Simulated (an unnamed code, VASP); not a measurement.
One calculation of BaZrO3, two programs

File INCAR:

```
PREC = Accurate
ENCUT = 600
EDIFF = 1E-6
ISMEAR = 0
SIGMA = 0.02
LREAL = False
LASPH = True
NELM = 100
ALGO = Normal
ISIF = 3
LWAVE = False
LCHARG = False
GGA = PE
IBRION = 2
NSW = 100
EDIFFG = -0.002
```

File KPOINTS:

```
regular mesh
0
Gamma
  6 6 6
```

The input POSCAR:

```
BaZrO3
1.0
    4.2123871500      0.0000000000      0.0000000000
    0.0000000000      4.2123871500      0.0000000000
    0.0000000000      0.0000000000      4.2123871500
Ba Zr O
1 1 3
Direct
    0.0000000000      0.0000000000      0.0000000000
    0.5000000000      0.5000000000      0.5000000000
    0.5000000000      0.5000000000      0.0000000000
    0.5000000000      0.0000000000      0.5000000000
    0.0000000000      0.5000000000      0.5000000000
```

Input for the unnamed code:

```yaml
crystal:
  lattice:
    - [4.21238715, 0.0, 0.0]
    - [0.0, 4.21238715, 0.0]
    - [0.0, 0.0, 4.21238715]
  atoms:
    - { symbol: Ba, position: [0.0, 0.0, 0.0] }
    - { symbol: Zr, position: [0.5, 0.5, 0.5] }
    - { symbol: O, position: [0.5, 0.5, 0.0] }
    - { symbol: O, position: [0.5, 0.0, 0.5] }
    - { symbol: O, position: [0.0, 0.5, 0.5] }
basis:
  ecutwfc: 420
kpoints:
  mp_grid: { grid: [6, 6, 6] }
hamiltonian:
  xc: pbe
  pseudopotentials: { kind: paw }
scf:
  occupations: { method: gaussian, width: 0.02 }
output:
  forces: true
  stress: true
  eigenvalues: true
  write_density: true
  write_potential: true
  elf: true
  volumetric_format: npy
relax:
  adjacent_minimum: "off"
  f_tol: 0.002
  max_steps: 80
  cell: { stress_tol: 0.02 }
```

The cell was built by a generator and isn't the measured one.

Alike in both runs: task relaxation of cell and atoms; functional PBE; k mesh 6 × 6 × 6; occupations gaussian, width 0.02 eV; no spin polarisation.

|  | VASP | unnamed code |
| --- | --- | --- |
| version | VASP 6.6.1 | unnamed code |
| potentials or method | VASP PAW PBE potentials, release 64 (Ba_sv, Zr_sv, O) | scalar-relativistic, plane waves, PAW |
| plane-wave cutoff (eV) | 600 | 420 |
| valence electrons in the cell | 40 | 40 |

|  | VASP | unnamed code | unnamed code less VASP |
| --- | --- | --- | --- |
| gap on the k mesh at the Fermi level, each at its own relaxed structure (eV) | 3.12 | 3.18 | +0.058 |
| relaxed volume (Å³/atom) | 15.19 | 15.11 | -0.081 |
| relaxed cell length with the largest relative difference (Å) | 4.235 | 4.227 | -0.0075 |
| energy change over the relaxation (meV/atom) | -2 | -1 | +1.0 |

Caveats: spin-orbit coupling is left out, which moves the levels of the heavy elements. A k mesh can miss the band edges.

Time and hardware:

|  | unnamed code | VASP |
| --- | --- | --- |
| wall time | 5.3 s | not given |
| run on | 4 threads | 1 core |
| processor | Intel Xeon Platinum 8559C (Emerald Rapids) | Intel Xeon Platinum 8375C (Ice Lake) |
| launch command | `dft run input.yaml --threads 4 --pin off --max-ram 10240MiB --backend cpu --events-out ev --progress --plain --runs-dir out` | `mpirun -np 1 vasp_std > vasp.out` |

Each time is that of a single run on a shared host, so it is rough. The unnamed code's time covers its whole relaxation, of 6 steps. The unnamed code was a development build.
